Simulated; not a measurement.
# SnS: testing the settings of Wannier runs

Which of these Wannier inputs for SnS end well? Each is run as it stands.

Program: an electronic-structure code. Level of theory: plane waves, PAW; the settings change from run to run, as each input shows. These are calculated values, not measurements.

**1. Starting point**

It takes space group Pnma (No. 62, orthorhombic). Conventional cell: a = 11.218 Å, b = 3.962 Å, c = 4.433 Å, α = 90.00°, β = 90.00°, γ = 90.00°. Sn (site symmetry m) has 3 S at 2.63 to 2.64 Å as nearest neighbours. Around S (site symmetry m) lie 3 Sn at 2.63 to 2.64 Å.

Coordinates:

```
CELL_PARAMETERS angstrom
11.21849 0.00000 0.00000
0.00000 3.96175 0.00000
0.00000 0.00000 4.43348
ATOMIC_POSITIONS crystal
Sn 0.11918 0.25000 0.12581
Sn 0.38082 0.75000 0.62581
Sn 0.61918 0.25000 0.37419
Sn 0.88082 0.75000 0.87419
S 0.84950 0.25000 0.48710
S 0.65050 0.75000 0.98710
S 0.34950 0.25000 0.01290
S 0.15050 0.75000 0.51290
```

Cell and atoms come from an earlier r2SCAN+rVV10 relaxation. No run includes spin-orbit coupling, which matters for Sn.

**2. Run 1**

The input, input.yaml:

```yaml
crystal:
  lattice:
    - [11.2184901763, 0.0, 0.0]
    - [0.0, 3.9617506888, 0.0]
    - [0.0, 0.0, 4.433476681]
  atoms:
    - { symbol: Sn, position: [0.119182331, 0.25, 0.1258110812] }
    - { symbol: Sn, position: [0.380817669, 0.75, 0.6258110812] }
    - { symbol: Sn, position: [0.619182331, 0.25, 0.3741889188] }
    - { symbol: Sn, position: [0.880817669, 0.75, 0.8741889188] }
    - { symbol: S, position: [0.8494992915, 0.25, 0.4871020043] }
    - { symbol: S, position: [0.6505007085, 0.75, 0.9871020043] }
    - { symbol: S, position: [0.3494992915, 0.25, 0.0128979957] }
    - { symbol: S, position: [0.1505007085, 0.75, 0.5128979957] }
kpoints:
  mp_grid: { grid: [2, 6, 4] }
  band_path:
    path:
      - [[0.0, 0.0, 0.0], [0.5, -1.883587866266e-34, 2.899908961791e-35], [0.5, 0.5, 3.241226934077e-34], [-3.543836463236e-50, 0.5, 2.951236037897e-34], [0.0, 0.0, 0.0], [-5.083862540407e-51, -6.736888829646e-51, 0.5], [0.5, -1.883587866266e-34, 0.5], [0.5, 0.5, 0.5], [8.528416350241e-51, 0.5, 0.5], [-5.083862540407e-51, -6.736888829646e-51, 0.5]]
      - [[0.5, -1.883587866266e-34, 2.899908961791e-35], [0.5, -1.883587866266e-34, 0.5]]
      - [[-3.543836463236e-50, 0.5, 2.951236037897e-34], [8.528416350241e-51, 0.5, 0.5]]
      - [[0.5, 0.5, 3.241226934077e-34], [0.5, 0.5, 0.5]]
    npoints: 10
hamiltonian:
  xc: r2scan
scf:
  occupations: { method: fixed }
  n_extra_bands: 16
output:
  forces: false
  stress: false
  eigenvalues: true
  wannier:
    kmesh: [2, 4, 4]
    projections: [{ species: Sn, l: s, shell: 5 }, { species: S, l: p, shell: 3 }]
    minimise: true
    write_hr: true
    conv_tol: 1.0e-08
    max_iter: 3000
    disentanglement: { window: [-2.08, 21.01], frozen_window: [1.42, 9.81] }
```

Command:

```sh
$ dft run input.yaml --threads 4 --pin off --max-ram 5529MiB --backend cpu --events-out ev --progress --plain --runs-dir out
```

Standard output:

```text
Warning: RAYON_NUM_THREADS=4 ignored (pool sized by the plan → 4); use --threads N
scf.n_extra_bands = 16 over 40 filled bands (N_el = 80.0): the run solves 56 bands
Engine: dft, aarch64-unknown-linux-gnu
Pseudopotentials: kind: paw
Pseudopotential: Sn, paw, valence charge 14, recommended cutoff 500 eV (meta_gga), Sn.paw
Pseudopotential: S, paw, valence charge 6, recommended cutoff 500 eV (meta_gga), S.paw
Functional definition: r2SCAN
  parameter k0 = 0.174
  parameter k1 = 0.065
  parameter a1 = 4.9479
  exchange = r2scan_x(k0 = k0, k1 = k1, a1 = a1)
  correlation = r2scan_c
Crystal: 8 atoms, lattice volume = 197.045 Å³
Basis set: ecut = 500 eV, 4963 PW (Γ), exchange–correlation on 360×120×144 points (64 copies of the dense FFT grid, shifted against one another)
Bands: 56, of which v1, the nominal top of the filled ones, is band 40 counted from 1 (39 counted from 0)
Symmetry: 8 space group operations
Space group: Pnma (ITA 62), of the structure as read, at distance tolerance 5.8e-5 Å
k-points: 24 of 48
Non-local potential: Sn, projectors of the file, l = 0: 2, l = 1: 2, l = 2: 2, l = 3: 2
Non-local potential: S, projectors of the file, l = 0: 2, l = 1: 2, l = 2: 2
PAW form: soft (Blöchl's): semilocal exchange-correlation on the pseudo side does not see the compensation charge
PAW frozen core: Sn, regenerated for the run's functional (the file was generated under x = pbe(κ = 0.804, μ = 0.2195149727645171), c = pbe(β = 0.06672455060314922))
PAW frozen core: S, regenerated for the run's functional (the file was generated under x = pbe(κ = 0.804, μ = 0.2195149727645171), c = pbe(β = 0.06672455060314922))
PAW one-centre angular grid: Sn, 590 points (default); XC on 249 of its mesh's 2787 points in the sphere
PAW one-centre angular grid: S, 302 points (default); XC on 160 Gauss nodes
Initial density: superposition of atomic densities (neutral atoms: chi_scale 0, normalization atom), corrected by the library's trained network
Initial wavefunctions: pseudopotential atomic-orbital guess
Functional: x = r2scan, c = r2scan; τ floored in thin density (d = 2e-4 eV/Å³)
SCF iter   1: F=—  HF=-27781.637596 eV  |F-HF|=—  |Δ(HF+E_count)|=         —  Δρ=5.74e-3  dr2=5.81e-2  dr2_τ=1.91e-2  ethr=1.77e-3  ⟨swp⟩=4.6  Hψ=4628  notcnv=0  defer=318
preconditioner: auto → Resta (q_TF=auto, 2.348 Å⁻¹)  ε∞=2.6  [insulator: Δε(μ)=1.037 eV  Ē_g=18.718 eV  n_scr=48 (ndim 8)  ℏωp=23.7 eV  f_vac=0.000  ε∞_Penn≈2.6]
SCF iter   2: F=—  HF=-27781.693544 eV  |F-HF|=—  |Δ(HF+E_count)|=   5.59e-2  Δρ=2.78e-3  dr2=1.20e-2  dr2_τ=5.54e-4  ethr=7.26e-5  ⟨swp⟩=2.0  Hψ=2511  notcnv=0  defer=331
SCF iter   3: F=—  HF=-27781.694765 eV  |F-HF|=—  |Δ(HF+E_count)|=   1.22e-3  Δρ=1.22e-3  dr2=1.98e-3  dr2_τ=5.98e-5  ethr=1.49e-5  ⟨swp⟩=2.9  Hψ=1698  notcnv=0  defer=330
SCF iter   4: F=—  HF=-27781.695301 eV  |F-HF|=—  |Δ(HF+E_count)|=   5.36e-4  Δρ=1.16e-4  dr2=2.37e-5  dr2_τ=2.80e-6  ethr=2.47e-6  ⟨swp⟩=2.7  Hψ=1818  notcnv=0  defer=330
SCF iter   5: F=—  HF=-27781.695374 eV  |F-HF|=—  |Δ(HF+E_count)|=   7.31e-5  Δρ=3.86e-5  dr2=2.25e-6  dr2_τ=1.61e-7  ethr=2.96e-8  ⟨swp⟩=2.0  Hψ=2076  notcnv=0  defer=236
SCF iter   6: F=—  HF=-27781.695376 eV  |F-HF|=—  |Δ(HF+E_count)|=   1.76e-6  Δρ=8.22e-6  dr2=1.74e-7  dr2_τ=7.80e-9  ethr=2.81e-9  ⟨swp⟩=2.0  Hψ=2076  notcnv=0  defer=237
SCF iter   7: F=-27781.695376 eV  HF=-27781.695376 eV  |F-HF|=1.60e-9  |Δ(HF+E_count)|=   9.50e-8  Δρ=1.98e-6  dr2=1.06e-8  dr2_τ=5.74e-10  ethr=1.25e-10  ⟨swp⟩=13.5  Hψ=7020  notcnv=0
SCF 1 converged in 7 iterations: F = -27781.695376 eV  dr2 = 1.06e-8
NSCF: frozen V_eff on 124 k-points
NSCF: frozen V_eff on 20 k-points
the Wannier pass solved 20 of the 32 points of its mesh, and has the states at the others by symmetry: states obtained by the crystal's operations at points that were solved too leave a residual of 2.78e-13 eV (read by the count's bands and the next), within 1.67e-5 eV
NSCF: frozen V_eff on 20 k-points
the Wannier pass solved 20 of the 32 points of its mesh, and has the states at the others by symmetry: states obtained by the crystal's operations at points that were solved too leave a residual of 2.95e-13 eV (read by the count's bands and the next), within 1.67e-5 eV
NSCF: frozen V_eff on 20 k-points
the Wannier pass solved 20 of the 32 points of its mesh, and has the states at the others by symmetry: states obtained by the crystal's operations at points that were solved too leave a residual of 4.44e-13 eV (read by the count's bands and the next), within 1.67e-5 eV
SCF converged after 7 iterations
Free energy (F): -27781.695376 eV
Harris-Foulkes:  -27781.695376 eV  (|F-HF|=1.60e-9)
Internal energy: -27781.695376 eV  (E = F + TS)
E sigma→0 (E₀):  -27781.695376 eV
Fermi energy:    7.924112 eV
--- Per-component energies (eV) ---
  E_band       = -471.340457
  E_kinetic    = 1167.224867
  E_local      = -4384.483165  (includes V_loc(G=0)·N_el)
  E_nonlocal   = -19.120767
  E_hartree    = 2488.302566
  E_xc         = -1868.740901
  E_vxc        = -797.590978  (∫ρ·V_xc dr)
  E_paw        = -19063.859016  (= ΣΔE_a)
  E_vpaw       = -1457.613381  (= ΣTr[D̂ρ^β])
  E_aug_tail   = 0.000002  (compensation charges beyond the density's cutoff)
  E_vtau       = 43.637095  (kinetic-family band-sum trace: ∫τ·v_τ [+ j·A + Jᵃ·Aᵃ] dr)
  E_ewald      = -6103.521173
  E_core_change = 2.502212  (= ΣΔE_core)
  E_smearing   = -0.000000  (= −TS)
  E_closure    = 0.000000  (closes the sum)
  Σ components = -27781.695376   (vs F -27781.695376, Δ=0.00e0)
--- Band table (eV; the first three rows and the last of 24) ---
  k-point 0: bands = ["-14.1123", "-14.0946", "-14.0866", "-14.0775", "-14.0732", "-14.0678", "-14.0674", "-14.0621", "-14.0505", "-14.0474", "-14.0457", "-14.0349", "-14.0305", "-14.0282", "-13.9991", "-13.9976", "-13.9879", "-13.9852", "-13.9842", "-13.9728", "-6.5527", "-6.2447", "-5.2696", "-4.8051", "0.4262", "1.4871", "2.2212", "3.1120", "3.2365", "4.0649", "4.2824", "4.4120", "4.4539", "4.6548", "5.3987", "5.6376", "5.8700", "6.8314", "6.9593", "7.4861", "9.1896", "10.9320", "11.0780", "11.1574", "11.3956", "11.8697", "12.1205", "13.1632", "13.1665", "13.7309", "13.8847", "14.5208", "14.6940", "15.0635", "15.4484", "15.7669"]
  k-point 1: bands = ["-14.1073", "-14.0921", "-14.0888", "-14.0794", "-14.0757", "-14.0720", "-14.0677", "-14.0637", "-14.0441", "-14.0440", "-14.0399", "-14.0362", "-14.0301", "-14.0270", "-13.9993", "-13.9953", "-13.9896", "-13.9885", "-13.9825", "-13.9745", "-6.2856", "-5.9959", "-5.3069", "-4.9384", "-0.2062", "1.0978", "1.1717", "2.1585", "2.9979", "4.6042", "4.6112", "4.9414", "5.2641", "5.4997", "5.5061", "5.8672", "6.3936", "6.6712", "7.4453", "7.6773", "9.6756", "9.7223", "10.6276", "10.8790", "10.9942", "11.3244", "11.9403", "12.3195", "12.7811", "13.1448", "13.3917", "13.9782", "14.5399", "15.3837", "15.6242", "15.8240"]
  k-point 2: bands = ["-14.0965", "-14.0965", "-14.0857", "-14.0857", "-14.0769", "-14.0769", "-14.0669", "-14.0669", "-14.0399", "-14.0399", "-14.0335", "-14.0335", "-14.0292", "-14.0292", "-13.9957", "-13.9957", "-13.9919", "-13.9919", "-13.9784", "-13.9784", "-5.6830", "-5.6830", "-5.4145", "-5.4145", "-0.2148", "-0.2148", "1.1330", "1.1330", "3.9718", "3.9718", "5.2966", "5.2966", "5.5408", "5.5408", "5.9889", "5.9889", "6.8471", "6.8471", "7.9184", "7.9184", "9.7239", "9.7239", "10.2478", "10.2478", "10.5495", "10.5495", "11.2534", "11.2534", "12.0644", "12.0644", "14.1616", "14.1616", "16.0426", "16.0426", "16.4034", "16.4034"]
  k-point 23: bands = ["-14.1042", "-14.1042", "-14.1042", "-14.1042", "-14.0620", "-14.0620", "-14.0620", "-14.0620", "-14.0413", "-14.0413", "-14.0413", "-14.0413", "-14.0125", "-14.0125", "-14.0125", "-14.0125", "-13.9761", "-13.9761", "-13.9761", "-13.9761", "-5.0220", "-5.0220", "-5.0220", "-5.0220", "0.8513", "0.8513", "0.8513", "0.8513", "3.2509", "3.2509", "3.2509", "3.2509", "3.9065", "3.9065", "3.9065", "3.9065", "6.2419", "6.2419", "6.2419", "6.2419", "10.8230", "10.8230", "10.8230", "10.8230", "12.6338", "12.6338", "12.6338", "12.6338", "14.8588", "14.8588", "14.8588", "14.8588", "15.6184", "15.6184", "15.6184", "15.6184"]
Error: a combination of the trial orbitals is all but absent from the optimal subspace at ik = 4: its weight there is 3.6e-15 of the largest combination's or less, which the computation cannot tell from zero, so that the projections give no starting gauge (the trial orbitals are those of output.wannier.projections, and ik = 4 is k-point 5 of the .win and .amn files); move output.wannier.disentanglement.frozen_window, whose bands are always kept in the subspace
```

Wall time 2.1 min (4 threads of Arm Neoverse N1, shared host); peak memory 1.4 GiB.

**Diagnosis.** The run stopped with an error. Some combination of the trial orbitals has almost no weight, at one k point, in the states chosen from the window. Fix: choose trial orbitals that match the bands, or move the windows as the message advises.

**3. Run 2**

Edit input.yaml of step 2 so:

```diff
@@ -24,6 +24,6 @@
 hamiltonian:
-  xc: r2scan
+  xc: pbe
 scf:
   occupations: { method: fixed }
-  n_extra_bands: 16
+  n_extra_bands: 6
 output:
@@ -34,3 +34,3 @@
     kmesh: [2, 4, 4]
-    projections: [{ species: Sn, l: s, shell: 5 }, { species: S, l: p, shell: 3 }]
+    projections: []
     minimise: true
@@ -38,3 +38,2 @@
     conv_tol: 1.0e-08
-    max_iter: 3000
-    disentanglement: { window: [-2.08, 21.01], frozen_window: [1.42, 9.81] }
+    max_iter: 1000
```

Command:

```sh
$ dft run input.yaml --threads 4 --pin off --max-ram 5529MiB --backend cpu --events-out ev --progress --plain --runs-dir out
```

Standard output:

```text
Error: invalid value for `output.wannier.projections`: must list at least one trial orbital
```

Run time: 0.07 s. Hardware: 4 threads of Arm Neoverse N1, shared host; peak memory 0.076 GiB.

Diagnosis: Refused before any calculation. No trial orbital is listed. To mend it, list the trial orbitals.

**4. How the runs ended**

| run | settings | ended | fault | time |
| --- | --- | --- | --- | --- |
| 1 | r2SCAN, 16 functions, 2×4×4, window -2.08 to 21.01 eV, frozen 1.42 to 9.81 eV | stopped by an error | some combination of the trial orbitals has almost no weight, at one k point, in the states chosen from the window | 2.1 min |
| 2 | PBE, 0 functions, 2×4×4 | refused | no trial orbital is listed | 0.07 s |

1 stopped by an error, 1 refused. No run passed without a fault or warning, so no result is quoted.
